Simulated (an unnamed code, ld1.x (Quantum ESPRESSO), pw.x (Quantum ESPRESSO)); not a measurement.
From atom to crystal: ultrasoft potential for H

```
Element                 : H
Generator               : ld1.x (Quantum ESPRESSO) 7.5
Type                    : ultrasoft
Functional              : LDA (PW92)
Relativity              : scalar-relativistic
Frozen core             : none
Valence charge          : 1
Reference configuration : 1s1
Partial waves           : 1s (bound): rcut 0.75, rcutus 1.00 bohr; 1s channel at 0.45 Ry: rcut 0.75, rcutus 1.00 bohr; 2p channel at 0.35 Ry: rcut 0.95, rcutus 1.00 bohr
Local potential         : all-electron potential smoothed inside 0.95 bohr (lloc = -1)
Core correction         : none
Augmentation charge     : PSQ, radius 0.70 bohr
```

Atomic tests: cutoffs needed: 18 Ry and 35 Ry (the cutoffs (Ry, on a coarse ladder) from which the occupation-weighted sum of valence levels, in a spherical-Bessel basis at the reference potential, stays within 10 and 1 mRy of its value at 400 Ry); ghost test: no extra level below or beside the all-electron valence levels (s, p, d, f tested) (spherical-Bessel basis up to 400 Ry, 20 bohr box); lowest eigenvalue of the overlap operator: 0.92 (p channel).

Crystal test: bcc H in pw.x 7.5, no spin, 18³ k-points, Fermi–Dirac smearing 0.01 Ry, cutoffs 45/780 Ry. The reference is all-electron LAPW (unnamed code) with the same functional, mesh and smearing; V0 and B0 come from Birch–Murnaghan fits to the pressures at five volumes. Errors are pseudo minus all-electron; Δ is the rms difference of the E(V) curves that follow from these fits, minima aligned, over ±6 % about the mean V0. Mesh and smearing are coarse, so the numbers serve the comparison and aren't converged zero-temperature values; the lattice is a test structure that the element need not adopt.

All-electron: a0 = 1.799 Å (V0 = 2.91 Å³/atom), B0 = 114.6 GPa.

Problem. How far does the potential miss the all-electron equation of state?

Solution. mean pressure error (GPa): -4.45. The pressure does not cross zero within the volumes sampled, so no fit is given. This is a poor potential for the solid.

| V (Å³/atom) | P all-electron (GPa) | P pseudo (GPa) |
| --- | --- | --- |
| 2.825 | 3.54 | -1.96 |
| 2.900 | 0.40 | -3.97 |
| 2.974 | -2.42 | -6.63 |
| 3.048 | -4.95 | -9.09 |
| 3.123 | -7.22 | -11.25 |

Problem. At the middle volume, how do free energy and pressure move when the wave cutoff is lowered (ecutrho held at 780 Ry)?

Solution.

| cutoff (Ry) | shift of F (meV/atom) | shift of P (GPa) |
| --- | --- | --- |
| 36 | +1.5 | -0.17 |

Input at the middle volume:

```
&control
  calculation='scf', prefix='x', pseudo_dir='./', outdir='./tmp', tstress=.true., disk_io='none'
/
&system
  ibrav=0, nat=1, ntyp=1, ecutwfc=45, ecutrho=780, nbnd=7,
  occupations='smearing', smearing='fd', degauss=0.01
/
&electrons
  conv_thr=1e-09, mixing_beta=0.4, electron_maxstep=70
/
ATOMIC_SPECIES
H 1.0 H.UPF
CELL_PARAMETERS angstrom
  -0.90592795 0.90592795 0.90592795
  0.90592795 -0.90592795 0.90592795
  0.90592795 0.90592795 -0.90592795
ATOMIC_POSITIONS crystal
H 0.0000 0.0000 0.0000
K_POINTS automatic
18 18 18 0 0 0
```

```bash
pw.x < H.scf.in > H.scf.out
```

Lines of the output:

```
Message from routine setup:
     using ibrav=0 with symmetry is DISCOURAGED, use correct ibrav instead
     lattice parameter (alat)  =       2.9652  a.u.
     unit-cell volume          =      20.0695 (a.u.)^3
     number of electrons       =         1.00
     number of Kohn-Sham states=            7
     kinetic-energy cutoff     =      45.0000  Ry
     charge density cutoff     =     780.0000  Ry
     scf convergence threshold =      1.0E-09
     Exchange-correlation= PW
     number of k points=   195  Fermi-Dirac smearing, width (Ry)=  0.0100
     iteration #  1     ecut=    45.00 Ry     beta= 0.40
     total energy              =      -1.07281419 Ry
     estimated scf accuracy    <       0.00023728 Ry
     iteration #  2     ecut=    45.00 Ry     beta= 0.40
     total energy              =      -1.07262537 Ry
     estimated scf accuracy    <       0.00026492 Ry
     iteration #  3     ecut=    45.00 Ry     beta= 0.40
     negative rho (up, down):  1.259E-01 0.000E+00
     total energy              =      -1.17382002 Ry
     estimated scf accuracy    <       0.00025940 Ry
     iteration #  4     ecut=    45.00 Ry     beta= 0.40
     negative rho (up, down):  2.608E-02 0.000E+00
     total energy              =      -1.08131771 Ry
     estimated scf accuracy    <       0.07545580 Ry
     iteration #  5     ecut=    45.00 Ry     beta= 0.40
     negative rho (up, down):  2.834E-03 0.000E+00
     total energy              =      -1.06735823 Ry
     estimated scf accuracy    <       0.00757996 Ry
     iteration #  6     ecut=    45.00 Ry     beta= 0.40
     negative rho (up, down):  4.611E-04 0.000E+00
     total energy              =      -1.07697617 Ry
     estimated scf accuracy    <       0.00706289 Ry
     iteration #  7     ecut=    45.00 Ry     beta= 0.40
     negative rho (up, down):  7.051E-03 0.000E+00
     total energy              =      -1.07404452 Ry
     estimated scf accuracy    <       0.00383624 Ry
     iteration #  8     ecut=    45.00 Ry     beta= 0.40
     negative rho (up, down):  3.515E-03 0.000E+00
     total energy              =      -1.07647609 Ry
     estimated scf accuracy    <       0.00008593 Ry
     [... 14 iterations left out ...]
     iteration # 23     ecut=    45.00 Ry     beta= 0.40
     negative rho (up, down):  6.120E-03 0.000E+00
     total energy              =      -1.07727251 Ry
     estimated scf accuracy    <       0.00000275 Ry
     iteration # 24     ecut=    45.00 Ry     beta= 0.40
     negative rho (up, down):  6.136E-03 0.000E+00
     total energy              =      -1.07727752 Ry
     estimated scf accuracy    <       0.00000032 Ry
     iteration # 25     ecut=    45.00 Ry     beta= 0.40
     negative rho (up, down):  6.195E-03 0.000E+00
     total energy              =      -1.07727697 Ry
     estimated scf accuracy    <       0.00000016 Ry
     iteration # 26     ecut=    45.00 Ry     beta= 0.40
     negative rho (up, down):  6.151E-03 0.000E+00
     total energy              =      -1.07727715 Ry
     estimated scf accuracy    <       0.00000008 Ry
     iteration # 27     ecut=    45.00 Ry     beta= 0.40
     negative rho (up, down):  6.155E-03 0.000E+00
     total energy              =      -1.07727739 Ry
     estimated scf accuracy    <       0.00000005 Ry
     iteration # 28     ecut=    45.00 Ry     beta= 0.40
     negative rho (up, down):  6.155E-03 0.000E+00
     total energy              =      -1.07727739 Ry
     estimated scf accuracy    <       0.00000003 Ry
     iteration # 29     ecut=    45.00 Ry     beta= 0.40
     negative rho (up, down):  6.171E-03 0.000E+00
     total energy              =      -1.07727732 Ry
     estimated scf accuracy    <       0.00000003 Ry
     iteration # 30     ecut=    45.00 Ry     beta= 0.40
     negative rho (up, down):  6.163E-03 0.000E+00
     the Fermi energy is     3.7463 ev
!    total energy              =      -1.07727736 Ry
     estimated scf accuracy    <          1.2E-10 Ry
     smearing contrib. (-TS)   =      -0.00043640 Ry
     The total energy is F=E-TS. E is the sum of the following terms:
     one-electron contribution =       0.63429691 Ry
     hartree contribution      =       0.01437568 Ry
     xc contribution           =      -0.66262582 Ry
     ewald contribution        =      -1.06288773 Ry
     convergence has been achieved in  30 iterations
          total   stress  (Ry/bohr**3)                   (kbar)     P=      -66.34
     Message from routine punch:
     Nothing written, as per user request (disk_io='none')
```

The run at the middle volume (195 k-points, 30 iterations) took about 5.6 s on one core of a shared host (Neoverse-V2, 96 threads, 742 GiB, load 32).
